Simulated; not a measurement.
**Zr started on a Si site and Zr started on a Si site, 4.40 Å apart on the ideal sites in α-quartz SiO2, 72 atoms, charge 0**

All numbers come from an electronic-structure code (PAW, plane waves, no spin–orbit coupling) at the single k point (¼, ¼, ¼) without its symmetry partners. The atoms were relaxed with PBEsol in a fixed cell; other functionals are single points on those atoms unless said otherwise. The valence top and gap of the host come from its small cell on a dense mesh, with the band extrema sought between the mesh points, lined up by the mean potential, PBEsol gap 5.72 eV, HSE06 gap 7.67 eV.

Cell: a = 9.902 Å, b = 9.902 Å, c = 10.886 Å, α = 90.00°, β = 90.00°, γ = 120.00°.

Nearest atoms after relaxation, from the placed atom (for vacancies from the middle of the vacant sites): O at 1.92 Å, O at 1.94 Å, O at 1.95 Å, O at 1.99 Å, Si at 3.10 Å, O at 3.12 Å, Si at 3.25 Å, Si at 3.28 Å.

Chemical potentials μ are those of reference phases of the elements at zero temperature by the same functional (the usual solids, diamond for C, grey Sn, and the molecules H2, N2, O2, F2, Cl2, Br2 and S8).

```csv
functional,E(defect) − E(host) − Σ nμ + q·E_VBM (eV),monopole (eV),alignment (eV),formation energy at E_F = VBM (eV),moment (μB),"wall time, shared host"
PBEsol,-1.10,0.00,0.00,-1.10,0 (no spin),13 s on NVIDIA H100 (relaxation)
```

Problem. Estimate the formation energy and moment that HSE06 gives on these atoms.

Solution. -1.22 eV at E_F = VBM, moment 0 (no spin).

HSE06 one-electron levels near the gap (the ten most localised at most), from the host's valence top:

```csv
level (eV),spin,filling,atoms sharing it,element of the atom with most weight
-0.13,both,2.00,37.0,spread
-0.09,both,2.00,31.2,spread
-0.09,both,2.00,32.2,spread
0.03,both,2.00,34.6,spread
0.06,both,2.00,29.3,spread
0.09,both,2.00,33.8,spread
0.12,both,2.00,32.4,spread
0.15,both,2.00,31.4,spread
0.21,both,2.00,11.1,O
7.88,both,0.00,2.5,Zr
```

All elements are taken at their own reference at once; growth conditions shift these energies, within the limits that competing phases set.

The runs had no spin; a d shell or close levels can favour a state with a moment.

One k point and a cell of this size can leave errors of several tenths of an eV in such numbers.
